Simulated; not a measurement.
# two structures of GaAg3: a comparison of enthalpies under pressure

Computed with the Python package of the program (0.2.0).

The cells in order, each with its output:

In [1]:
```python
import warnings

import dft as az
import numpy as np
```

In [2]:
```python
def reo3(a_site, b_site, a):
    return (
        az.Lattice.cubic(a)
        .space_group(221)
        .atom(a_site, [0, 0, 0])
        .atom(b_site, [0.5, 0, 0])
    )
```

In [3]:
```python
def cu3au(first, second, a):
    return (
        az.Lattice.cubic(a)
        .space_group(221)
        .atom(first, [0, 0, 0])
        .atom(second, [0, 0.5, 0.5])
    )
```

In [4]:
```python
def solve(name, crystal, pressure=0.0):
    calc = (
        crystal.calculation()
        .basis(510)
        .functional("PBEsol")
        .kpoints(spacing=0.3)
        .occupations("cold", width=0.1)
    )
    calc = calc.relax(force_tolerance=0.03, cell=True, pressure=pressure)
    return calc.run(threads=1)


def volume_per_atom(outcome):
    return abs(np.linalg.det(outcome.lattice.cell_ang)) / len(outcome.lattice.sites)
```

In [5]:
```python
warnings.simplefilter("ignore", az.DeckWarning)
```

In [6]:
```python
phases = {}
phases["ReO3"] = reo3("Ga", "Ag", 4.45)
phases["Cu3Au"] = cu3au("Ga", "Ag", 4.08)
```

In [7]:
```python
# enthalpy per atom at each pressure
pressures = [0, 15, 30, 45]
enthalpy, volume = {name: [] for name in phases}, {name: [] for name in phases}
for p in pressures:
    for name, crystal in phases.items():
        o = solve(name, crystal, pressure=p)
        volume[name].append(volume_per_atom(o))
        enthalpy[name].append(o.report["energy_sigma0_ev"] / len(o.lattice.sites) + p * volume[name][-1] / 160.21766)
gap = np.array(enthalpy["Cu3Au"]) - np.array(enthalpy["ReO3"])
rows = [(p, va, vb, 1000 * d) for p, va, vb, d in zip(pressures, volume["ReO3"], volume["Cu3Au"], gap)]
print("   P (GPa)  V ReO3 (A^3/atom)  V Cu3Au (A^3/atom)  H(Cu3Au) - H(ReO3) (meV/atom)")
for row in rows:
    print(f"{row[0]:10d}  {row[1]:17.3f}  {row[2]:18.3f}  {row[3]:+29.1f}")
crossings = [p0 - g0 * (p1 - p0) / (g1 - g0) for p0, p1, g0, g1 in zip(pressures, pressures[1:], gap, gap[1:]) if g0 * g1 < 0]
print("crossing near", [round(float(p), 1) for p in crossings], "GPa") if crossings else print("no crossing in this range")
```
```text
   P (GPa)  V ReO3 (A^3/atom)  V Cu3Au (A^3/atom)  H(Cu3Au) - H(ReO3) (meV/atom)
         0             28.806              16.341                         -781.3
        15             23.188              14.797                        -1711.9
        30             20.765              13.844                        -2421.1
        45             19.246              13.154                        -3026.4
no crossing in this range
```

Reading the output:
- At a fixed pressure a relaxation lowers the enthalpy F + PV, while F alone can rise.
- For the metals among these phases the mesh is modest: differences between phases can be off by up to 40 meV an atom.
- Only these two structures are compared, at zero temperature and with their symmetry kept; either may be hypothetical, and another phase may be lower than both. Differences under about 40 meV an atom lie within the error of mesh and functional.
- The cells are prototypes set up for this calculation and needn't exist.
- Timing: 55 s on 1 thread of Intel(R) Xeon(R) 6975P-C (Granite Rapids), with other jobs on the host, peak memory 0.52 GiB.

(Lines on the test bed's own set-up are left out of the output.)
